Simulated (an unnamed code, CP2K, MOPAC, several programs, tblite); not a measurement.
Energy against volume for an ordered 6-atom cell of BaCd2O3 on the rocksalt lattice (I4/mmm), at fixed shape and fractional coordinates, computed by several methods (PBE and r2SCAN, where shown, with plane waves in the unnamed code); the cell shown is that of r2SCAN. With free coordinates or axes held, a curve is too stiff, and on another method's shape its minimum isn't the method's own volume. Space group I4/mmm (No. 139), tetragonal; conventional cell a = 3.654 Å, c = 14.396 Å, 16.02 Å³ an atom. Around Ba lie 6 O at 2.57–2.58 Å; around O lie 5 Cd at 2.17–2.59 Å and 1 Ba at 2.57 Å; around Cd lie 6 O at 2.17–2.59 Å; around O lie 2 Cd at 2.46 Å and 4 Ba at 2.58 Å. Values at 0 K without nuclear motion; spin polarisation is off, and the phase may be a hypothetical one. Energies count from each curve's lowest point; fits are third-order Birch-Murnaghan.

```cif
data_structure
_symmetry_space_group_name_H-M 'I4/mmm'
_symmetry_Int_Tables_number 139
_cell_length_a 3.6542
_cell_length_b 3.6542
_cell_length_c 14.3960
_cell_angle_alpha 90.000
_cell_angle_beta 90.000
_cell_angle_gamma 90.000
_cell_volume 192.23
loop_
_atom_site_label
_atom_site_type_symbol
_atom_site_symmetry_multiplicity
_atom_site_Wyckoff_symbol
_atom_site_fract_x
_atom_site_fract_y
_atom_site_fract_z
_atom_site_occupancy
Ba1 Ba 2 a 0.00000 0.00000 0.00000 1
O1 O 4 e 0.50000 0.50000 0.32164 1
Cd1 Cd 4 e 0.00000 0.00000 0.32911 1
O2 O 2 b 0.50000 0.50000 0.00000 1
```

PBE/SZV (CP2K), on the shape of the cell shown:
```tsv
V (Å³/atom)	E (meV/atom)
14.097	448.74
15.058	242.92
16.019	111.80
16.981	35.61
17.942	0.00
```
The lowest point is an end point, so the minimum isn't bracketed.

light PBE (260 eV, its own mesh), on the shape of the cell shown:
```tsv
V (Å³/atom)	E (meV/atom)
14.738	71.60
15.379	43.65
16.019	7.78
16.660	0.52
17.301	0.00
17.942	27.18
```
The points scatter about a smooth fit, as a low cutoff and a light mesh can make them, so no fit is quoted.

PM7 (MOPAC), on the shape of the cell shown, as a cluster of 108 atoms at the zone centre:

| V (Å³/atom) | E (meV/atom) |
| --- | --- |
| 14.097 | 1131.07 |
| 15.058 | 580.16 |
| 16.019 | 242.72 |
| 16.981 | 72.18 |
| 17.942 | 0.00 |

The lowest point is an end point, so the minimum isn't bracketed.

Question: PBE/DZVP (CP2K), on the shape of the cell shown, gives
```
V (Å³/atom)  E (meV/atom)
     14.097        197.75
     15.058         78.14
     16.019         17.77
     16.981          0.00
     17.942         12.89
```
What equilibrium volume and bulk modulus follow?

Answer: V₀ = 17.01 Å³ an atom and B₀ = 89 GPa.

GFN2-xTB (tblite), on the shape of the cell shown, as a cluster of 108 atoms at the zone centre:

| V (Å³/atom) | E (meV/atom) |
| --- | --- |
| 14.097 | 0.00 |
| 15.058 | 105.91 |
| 16.019 | 208.22 |
| 16.981 | 305.38 |
| 17.942 | 400.10 |

The lowest point is an end point, so the minimum isn't bracketed.

Wall times: PBE single point in the unnamed code (6 runs, 6 atoms), 0.78 to 1.1 s each on 2 threads. They ran on Arm Neoverse V2. The times give a sense of scale. The hosts were shared, so the times are rough. The unnamed code was a development build.
